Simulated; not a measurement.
**Structures of Sc₂S₃: which is lowest?**

Plane-wave DFT with scalar-relativistic PAW potentials, cutoff 420 eV, Γ-centred meshes chosen by cell and gap, Gaussian smearing with energies taken to zero width. Every cell was relaxed (cell and atoms) in a run of its own, within the symmetry of its start. Functional: PBE.

Relaxed structures (starts from databases or built by putting these elements on another compound's sites):
A. R-3m, 5 atoms in the computed cell, a = 3.735 Å, c = 29.552 Å; sites (symmetry × multiplicity) Sc 3m × 6, S -3m × 3 + 3m × 6; start: built
B. P-3m1, 5 atoms in the computed cell, a = 3.735 Å, c = 9.982 Å; sites (symmetry × multiplicity) Sc 3m. × 2, S -3m. × 1 + 3m. × 2; start: built

Task: Rank them by energy. Could pressure change the order?

Result:
```csv
structure,group,E − E(lowest) (meV/atom),V (Å³/atom),gap on mesh (eV)
A,R-3m,0.0,23.80,1.89
B,P-3m1,0.2,24.12,1.91
```

A and B are level within the 2 meV/atom that separate runs leave open. The two lowest differ in volume by under 3 %, too little for a first-order estimate of what pressure does to that pair (other pairs aren't weighed here). Other structures may lie lower than all of these, and vibrations aren't counted.

Each cell of Sc2S3 holds layers, and where no dispersion correction was added their binding is poorly described.

Time and hardware: of two timed runs behind this (PBE cell relaxation; inputs of 5 atoms), the shorter needed 87 s of wall time and the longer 3.2 min, on one thread of Arm Neoverse V1. Launch command: `dft run input.yaml --threads 1 --pin off --max-ram 2560MiB --backend cpu --events-out ev --progress --plain --runs-dir out`. The hosts were shared, so the times are rough. The program was a development build.
